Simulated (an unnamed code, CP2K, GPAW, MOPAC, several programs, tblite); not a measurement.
# ZnSnN₂ (ordering on wurtzite) from semi-empirical methods to plane-wave DFT

An ordered 4-atom cell of ZnSnN₂ on the wurtzite lattice (P3m1), relaxed with r2SCAN in the unnamed code, was computed with several methods. It is trigonal, P3m1 (No. 156); conventional cell a = 3.388 Å, c = 5.465 Å, 13.58 Å³ an atom. Around Zn lie 4 N at 2.03–2.10 Å; around Sn lie 4 N at 2.02–2.11 Å; around N lie 1 Zn at 2.10 Å and 3 Sn at 2.11 Å; around N lie 1 Sn at 2.02 Å and 3 Zn at 2.03 Å. Simulation only: spin-unpolarised, and no claim that this is the phase found in nature.

```yaml
crystal:
  lattice:
    - [3.38847, 0.00000, 0.00000]
    - [-1.69423, 2.93450, 0.00000]
    - [0.00000, 0.00000, 5.46457]
  atoms:
    - { symbol: Zn, position: [0.33333, 0.66667, 0.98423] }
    - { symbol: Sn, position: [0.66667, 0.33333, 0.51410] }
    - { symbol: N, position: [0.33333, 0.66667, 0.36853] }
    - { symbol: N, position: [0.66667, 0.33333, 0.88313] }
```

Gaps and times are for a single point on this cell; volume and bulk modulus come from each method's own relaxation or energy curve at fixed shape, which is too stiff where a cell has free coordinates or axes. Times are rough, from shared hosts (Arm Neoverse V1), and each method has its own mesh and cell size. A double dagger marks a value from a curve with shape and coordinates held. PM7 (MOPAC): levels, charges or heat of formation failed a check of plausibility, so no values are given. PM6 (MOPAC), PM7 (MOPAC), GFN1-xTB (tblite) treat a cluster of cells at its zone centre, which samples few k points: where these miss a band edge, the gap comes out too large for that reason alone. Gaps from k meshes are read at a limited set of points (mesh, symmetry points, PBE's band edges), so each method's own least gap may be somewhat smaller. xTB and the PM methods were fitted mostly to molecules, and can miss a solid's gap by electronvolts. Minimal bases can be far off for gaps. d marks a direct gap, i an indirect one (no mark: not told apart), a dash a value that wasn't computed or didn't pass its checks.

| method | kind | gap (eV) | own volume (Å³/atom) | bulk modulus (GPa) | atoms computed | processor time |
| --- | --- | --- | --- | --- | --- | --- |
| light PBE (260 eV and a coarse mesh) | light plane-wave | 0 | – | – | 4 | 1.9 s |
| GFN1-xTB (tblite) | tight binding | 0 | 13.63‡ | 75‡ | 72 | – |
| PBE | semilocal | overlap 0.03 | 14.04 | 133‡ | 4 | 17 s |
| PBE/SZV (CP2K) | small basis | overlap 0.07 | 14.67‡ | 121‡ | 4 | – |
| PM7 (MOPAC) | semi-empirical | – | – | – | 72 | – |
| r2SCAN | semilocal | overlap 0.01 | 13.58 | 153‡ | 4 | 39 s |
| PM6 (MOPAC) | semi-empirical | 2.84 | – | – | 72 | – |
| PBE/single zeta (GPAW) | small basis | overlap 0.04 | – | – | 4 | – |
| PBE/DZVP (CP2K) | small basis | 0 | 14.33‡ | 123‡ | 4 | – |

Volumes against r2SCAN's: PBE +3.3 %.

Runs without a result: GFN2-xTB (tblite) (single point).

With PBE and r2SCAN the bands overlap or touch, or nearly. Semilocal functionals can close a real gap, so this doesn't show a metal; small gaps of other methods may in turn close between the points read or with spin-orbit coupling, and the solid may be a semimetal.

Spin-orbit coupling is left out, which matters wherever the heavy atoms make up the band edges.
